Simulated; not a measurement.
Theory: DFT PBE, scalar-relativistic, plane waves, PAW. Each cell gets a short relaxation within its symmetry: 420 eV, a coarse mesh through Γ, smearing of 0.2 eV, at most 16 steps to 0.08 eV/Å and 0.8 GPa. No spin polarisation. Energies are free energies per atom, good to about 0.1 eV/atom between metallic cells, end volumes are rough, and groups of ends are read at 0.1 Å.

Two unrelaxed guesses for Ge₇P:

A.

Space group Immm (No. 71). a = 5.817 Å, b = 6.829 Å, c = 9.134 Å, α = 90.00°, β = 90.00°, γ = 90.00°
```json
{"atom": "Ge", "site": "4i", "symmetry": "mm2", "x": "0.5000", "y": "0.5000", "z": "0.2280"}
{"atom": "Ge", "site": "8l", "symmetry": "m..", "x": "0.0000", "y": "0.7935", "z": "0.1073"}
{"atom": "Ge", "site": "2d", "symmetry": "mmm", "x": "0.0000", "y": "0.5000", "z": "0.0000"}
{"atom": "P", "site": "2b", "symmetry": "mmm", "x": "0.5000", "y": "0.0000", "z": "0.0000"}
```

B.

Space group Immm (No. 71). a = 5.891 Å, b = 5.918 Å, c = 9.220 Å, α = 90.00°, β = 90.00°, γ = 90.00°
| atom | site | symmetry | x | y | z |
| --- | --- | --- | --- | --- | --- |
| Ge | 8k | -1 | 0.7500 | 0.7500 | 0.7500 |
| Ge | 4g | m2m | 0.0000 | 0.2211 | 0.0000 |
| Ge | 2b | mmm | 0.5000 | 0.0000 | 0.0000 |
| P | 2d | mmm | 0.0000 | 0.5000 | 0.0000 |

**Question.** Compare their energies before and after the relaxation.

**Answer.** As given, B is lower by 0.17 eV/atom. Relaxed, A is lower by 0.20 eV/atom, so the order turns round. A goes from Immm at 22.7 Å³/atom to Immm at 20.3 Å³/atom and gains 1.78 eV/atom. B goes from Immm at 20.1 Å³/atom to Immm at 23.1 Å³/atom and gains 1.41 eV/atom. The closest pair in A goes from Ge–Ge at 1.96 Å to Ge–Ge at 2.66 Å. The closest pair in B goes from Ge–P at 1.65 Å to Ge–P at 2.36 Å. At the end: counting Ge atoms around P (those within 1.25 times the shortest such distance or 1.15 times the sum of covalent radii, 1.27 where that leaves under three; the shortest distance is added where it exceeds 1.18 times the sum of covalent radii), A has P 8 from 2.8 Å and B has P 2. The lowest end among all the guesses of this search lies 0.29 eV/atom under the better of the two.

Of two of the runs behind this (PBE cell relaxation; inputs of 8 atoms), the shorter needed 79 s of wall time and the longer 1.8 min, on one thread of Intel Xeon 6975P-C (Granite Rapids). Launch command: `dft run input.yaml --threads 1 --pin off --max-ram 2560MiB --backend cpu --events-out ev --progress --plain --runs-dir out`. The hosts were shared, and the program was a development build.
